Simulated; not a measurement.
Below is a relaxed structure of LuI3. The cell was found from a structure generator's guess, not taken from experiment.

These are results of an electronic-structure code, DFT PBE, scalar-relativistic, plane waves, PAW, not measurements. Cutoff 420 eV, Γ-centred mesh, Gaussian smearing, no spin polarisation.

```yaml
crystal:
  lattice:
    - [6.71724, 0.00000, 0.00000]
    - [-3.35862, 5.81730, 0.00000]
    - [0.00000, 0.00000, 5.50266]
  atoms:
    - { symbol: Lu, position: [0.00000, 0.00000, 0.00000] }
    - { symbol: I, position: [0.33333, 0.66667, 0.50000] }
    - { symbol: I, position: [0.66667, 0.33333, 0.50000] }
    - { symbol: I, position: [0.00000, 0.00000, 0.50000] }
```

Formation energies are uncorrected and refer to the elements' standard structures at the same level.

(1) What space group does it have?

(2) How far does it lie from the elements in energy?

(3) Is it a metal?

## Answers

(1) P6/mmm (No. 191). Conventional cell: a = 6.717 Å, c = 5.503 Å. Lu is surrounded by 2 I at 2.75 Å; around I on a site of symmetry -6m2 lie 6 I at 3.88 Å; I on a site of symmetry 6/mmm is surrounded by 2 Lu at 2.75 Å and 6 I at 3.88 Å.

(2) +0.21 eV/atom. It can't be a ground state, since the elements alone are lower.

(3) Yes, bands cross the Fermi level on the 12×12×8 mesh.

The last run used a 12×12×8 mesh (in the run's order of axes) for its 4-atom cell and Gaussian smearing of 0.10 eV. No dispersion correction is applied, so the spacing and binding between layers, chains or molecules are poorly described. Spin–orbit coupling, which can matter for I, is left out. The cell is a metal run without spin; a magnetic state may lie lower. The reference form of I is held partly by dispersion forces, which this level lacks. Symmetry constrained the relaxation, so the result can be a saddle point. Another cell of LuI3 relaxed alike, in Pm-3m, lies 0.47 eV/atom lower, so this cell isn't the stable form at this level.

Wall times with 4 atoms in the input, where recorded: PBE single point, 9.9 s; PBE cell relaxation (3 runs), 76 s to 7.9 min each. They ran on one thread of Arm Neoverse N1. Launch command: `dft run input.yaml --threads 1 --pin off --max-ram 2560MiB --backend cpu --events-out ev --progress --plain --runs-dir out`. This isn't a like-for-like benchmark. The hosts were shared, so the times are rough. The program was a development build.
